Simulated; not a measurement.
**PaSb (rocksalt): equation of state and elastic constants**

The task here is to estimate one member of a computed series from the others.

Method: DFT PBEsol, scalar-relativistic, plane waves, PAW.

## The system as given

Symmetry: Fm-3m, No. 225, cubic system. The conventional cell has a = 6.089 Å, b = 6.089 Å, c = 6.089 Å, α = 90.00°, β = 90.00°, γ = 90.00°. Pa (site symmetry m-3m) is surrounded by 6 Sb at 3.04 Å. Around Sb (site symmetry m-3m) lie 6 Pa at 3.04 Å.

Coordinates:

```cif
data_structure
_symmetry_space_group_name_H-M 'Fm-3m'
_symmetry_Int_Tables_number 225
_cell_length_a 6.0895
_cell_length_b 6.0895
_cell_length_c 6.0895
_cell_angle_alpha 90.000
_cell_angle_beta 90.000
_cell_angle_gamma 90.000
_cell_volume 225.81
loop_
_atom_site_label
_atom_site_type_symbol
_atom_site_symmetry_multiplicity
_atom_site_Wyckoff_symbol
_atom_site_fract_x
_atom_site_fract_y
_atom_site_fract_z
_atom_site_occupancy
Pa1 Pa 4 b 0.50000 0.00000 0.00000 1
Sb1 Sb 4 a 0.00000 0.00000 0.00000 1
```

An earlier run at PBEsol left this cell at 28.226 Å³/atom and 0.07 GPa (8×8×8 mesh).

Volume factors to run: 0.980, 1.020, 0.960, 1.040.

The first run:

input.yaml

```yaml
crystal:
  lattice:
    - [0.0, 3.0243008455, 3.0243008455]
    - [3.0243008455, 0.0, 3.0243008455]
    - [3.0243008455, 3.0243008455, 0.0]
  atoms:
    - { symbol: Pa, position: [0.5, 0.5, 0.5], spin: 0.05 }
    - { symbol: Sb, position: [0.0, 0.0, 0.0] }
basis:
  ecutwfc: 420
  ecutrho_ratio: 4
kpoints:
  mp_grid: { grid: [8, 8, 8] }
hamiltonian:
  xc: pbesol
scf:
  occupations: { method: gaussian, width: 0.05 }
output:
  forces: true
  stress: true
  eigenvalues: true
  populations: true
magnetization:
  spin_polarized: true
```

Among the steps run: Volume × 0.980; At 1.020 of the relaxed volume; At 0.960 of the relaxed volume; Volume × 1.040.

One of the session's tables, all rows but one given; the rest of the session is left out.

It belongs to the step «The fit». 

| volume (Å³/atom) | energy (meV/atom) | pressure (GPa) |
| --- | --- | --- |
| 27.097 | 15.59 | 4.52 |
| 27.661 | ? | ? |
| 28.226 | 0.00 | 0.07 |
| 28.790 | 3.14 | -1.81 |
| 29.355 | 12.55 | -3.49 |

Q: Estimate the row for volume (Å³/atom) = 27.661 from the others.

Worked estimate for «energy (meV/atom)». A straight line through the neighbours (27.097, 15.59) and (28.226, 0.00) gives 15.59 + (0.00 − 15.59) × (27.661 − 27.097) / (28.226 − 27.097) = 7.80; a parabola fitted to 3 rows on both sides gives 4.15.

**Answer.** energy (meV/atom): 3.87; pressure (GPa): 2.17. In «energy (meV/atom)» the line misses by +3.93 and the parabola by +0.28.

Caveats from the session: Warnings in the runs' records: seeded moment not kept, given moment on shells.

Time and hardware: 6 of the runs behind this (inputs of 2 atoms) needed 2.9 to 13 s of wall time each (median 3.6 s), on 4 threads of Arm Neoverse V2 (where recorded). Of these: PBEsol single point (4 runs), 2.9 to 3.8 s each; PBEsol elastic-constant run, 13 s. The times give a sense of scale, and aren't a controlled comparison. Some hosts were shared, so the times are rough. The program was a development build.
